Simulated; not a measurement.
All cells: G0W0@PBE, full frequency by contour deformation, all-electron datasets in plane waves (scalar-relativistic, Gaussian nuclei); response cutoff 200 eV, empty bands to 200 eV, primitive cells on a 4×4×4 mesh, no spin-orbit coupling. Band edges are those of the mesh. The mesh is coarse, the sums aren't at the basis limit and many cells are compressed or hypothetical, so the values aren't those of the ambient crystals.

**Question.** Order these cells by the G0W0 gap between the Kohn-Sham band edges, smallest first.
A. LiH (Fm-3m), 2 atoms, 8.5 Å³ an atom
B. HfO2 (Fm-3m), 3 atoms, 10.0 Å³ an atom
C. BN (F-43m), 2 atoms, 5.3 Å³ an atom
D. CaS (Fm-3m), 2 atoms, 20.7 Å³ an atom

**Answer.** D (3.74 eV), A (4.76 eV), B (5.45 eV), C (6.21 eV).

Model cells at fixed atoms, which needn't be the relaxed known crystals.
